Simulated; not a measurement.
## Where the states of Mg$_{2}$C lie

```
CELL_PARAMETERS angstrom
0.00000 2.72995 2.72995
2.72995 0.00000 2.72995
2.72995 2.72995 0.00000
ATOMIC_POSITIONS crystal
C 0.00000 0.00000 0.00000
Mg 0.25000 0.25000 0.25000
Mg 0.75000 0.75000 0.75000
```

The cell was built from the fluorite type and relaxed in the same program, and has space group Fm-3m; it needn't be a known or the stable phase.

The calculation used DFT, PBE, all-electron LAPW, scalar-relativistic.

The runs use a Γ-centred 10×10×10 k mesh, Fermi–Dirac smearing of 0.03 eV, basis error target 0.5 meV/atom, no spin polarisation.

States per eV and cell, averaged over 0.4 eV, from -4.6 to 4.0 eV, with energies (bin centres) from the valence-band top; empty bins are left out. The partial columns, the largest 3 alone, are projections on Löwdin-orthogonalised atomic shells (those that the program's projection atoms carry: the occupied ones and, for some elements, an empty d or f shell; other empty shells have no column), summed over atoms of an element. Weights on diffuse s and p shells depend on that basis and aren't pure angular character.

```json
{"E (eV)": "-4.5", "total": "0.27", "C 2p": "0.14", "Mg 3s": "0.11", "C 2s": "0.00"}
{"E (eV)": "-4.1", "total": "0.81", "C 2p": "0.45", "Mg 3s": "0.30", "C 2s": "0.03"}
{"E (eV)": "-3.7", "total": "2.27", "C 2p": "1.30", "Mg 3s": "0.75", "C 2s": "0.13"}
{"E (eV)": "-3.3", "total": "0.78", "C 2p": "0.45", "Mg 3s": "0.20", "C 2s": "0.09"}
{"E (eV)": "-2.9", "total": "0.71", "C 2p": "0.43", "Mg 3s": "0.18", "C 2s": "0.07"}
{"E (eV)": "-2.5", "total": "1.00", "C 2p": "0.67", "Mg 3s": "0.23", "C 2s": "0.05"}
{"E (eV)": "-2.1", "total": "1.07", "C 2p": "0.76", "Mg 3s": "0.18", "C 2s": "0.04"}
{"E (eV)": "-1.7", "total": "1.59", "C 2p": "1.23", "Mg 3s": "0.16", "C 2s": "0.03"}
{"E (eV)": "-1.3", "total": "1.97", "C 2p": "1.64", "Mg 3s": "0.11", "C 2s": "0.03"}
{"E (eV)": "-0.9", "total": "2.02", "C 2p": "1.76", "Mg 3s": "0.06", "C 2s": "0.02"}
{"E (eV)": "-0.5", "total": "1.92", "C 2p": "1.75", "Mg 3s": "0.02", "C 2s": "0.01"}
{"E (eV)": "-0.1", "total": "0.59", "C 2p": "0.55", "Mg 3s": "0.00", "C 2s": "0.00"}
{"E (eV)": "1.1", "total": "0.07", "C 2p": "0.00", "Mg 3s": "0.00", "C 2s": "0.00"}
{"E (eV)": "1.5", "total": "0.17", "C 2p": "0.01", "Mg 3s": "0.01", "C 2s": "0.00"}
{"E (eV)": "1.9", "total": "0.29", "C 2p": "0.03", "Mg 3s": "0.02", "C 2s": "0.01"}
{"E (eV)": "2.3", "total": "0.45", "C 2p": "0.06", "Mg 3s": "0.04", "C 2s": "0.03"}
{"E (eV)": "2.7", "total": "0.69", "C 2p": "0.10", "Mg 3s": "0.08", "C 2s": "0.05"}
{"E (eV)": "3.1", "total": "1.28", "C 2p": "0.22", "Mg 3s": "0.19", "C 2s": "0.11"}
{"E (eV)": "3.5", "total": "1.36", "C 2p": "0.20", "Mg 3s": "0.39", "C 2s": "0.16"}
{"E (eV)": "3.9", "total": "0.69", "C 2p": "0.09", "Mg 3s": "0.18", "C 2s": "0.07"}
```

Question: Which of the resolved shells contributes most in the top eV of the valence band?

Answer: C 2p, with 91 % of all states there; Mg 3s follows with 1 %.

Time and hardware: the run behind this (3 atoms in its input) took 11 s on one thread (processor not recorded). The program was a development build.
